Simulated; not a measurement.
Computed with DFT PBE, scalar-relativistic, plane waves, PAW. Cutoff 420 eV, Γ-centred meshes of about 0.25 Å⁻¹ or finer for metals and 0.3 Å⁻¹ for insulators (2π included), Gaussian smearing. No spin polarisation.

These are static total energies at zero pressure.

Compare these two cells of Cs3TlN2, each relaxed at this level.

A.

```
CELL_PARAMETERS angstrom
4.17377 -6.28845 0.00000
4.17377 6.28845 0.00000
-4.11876 0.00000 5.43490
ATOMIC_POSITIONS crystal
Cs 0.50000 0.00000 0.50000
Cs 0.00000 0.50000 0.50000
Cs 0.00000 0.00000 0.00000
Tl 0.50000 0.50000 0.00000
N 0.08686 0.08686 0.57632
N 0.91314 0.91314 0.42368
```

B.

```
CELL_PARAMETERS angstrom
6.41288 0.00000 0.00000
-3.20644 5.55372 0.00000
0.00000 0.00000 10.45377
ATOMIC_POSITIONS crystal
Cs 0.66667 0.33333 0.50000
Cs 0.33333 0.66667 0.75532
Cs 0.33333 0.66667 0.24468
Tl 0.00000 0.00000 0.50000
N 0.66667 0.33333 0.94641
N 0.66667 0.33333 0.05359
```

**Question.** Which form is favoured at zero pressure, and by what margin per atom?

**Answer.** B is lower, by 13 meV/atom. A has space group C2/m (No. 12), 47.5 Å³/atom and no gap on its mesh; B has space group P-6m2 (No. 187), 62.1 Å³/atom and no gap. Counting N atoms around Cs and Tl (those within 1.25 times the shortest such distance or 1.15 times the sum of covalent radii; a plus sign parts nearer from farther groups; the shortest distance is added where it is long for a bond; a slash parts the counts of unlike sites), A has Cs 2+2/4, Tl 2 from 2.9 Å and B has Cs 2+2 from 4.7 Å/3+3 from 4.2 Å, Tl 6+6 from 6.0 Å. A holds N–N pairs (shortest 1.17 Å); B holds N–N pairs as short as in free N₂ molecules (shortest 1.12 Å). The lower one is the more open, so pressure narrows the difference. Both come from trial cells of a structure search.

The k mesh leaves some 4 meV/atom of noise in the energy of each metallic cell. These runs have no spin–orbit coupling, which can matter for Tl. Cells relaxed within their symmetry can be saddle points.

Of two of the runs behind this (PBE cell relaxation; inputs of 6 atoms), the shorter took 47 s of wall time and the longer 1.7 min, on one thread of Intel Xeon 6975P-C (Granite Rapids). Launch command: `dft run input.yaml --threads 1 --pin off --max-ram 2560MiB --backend cpu --events-out ev --progress --plain --runs-dir out`. The hosts were shared, and the program was a development build.
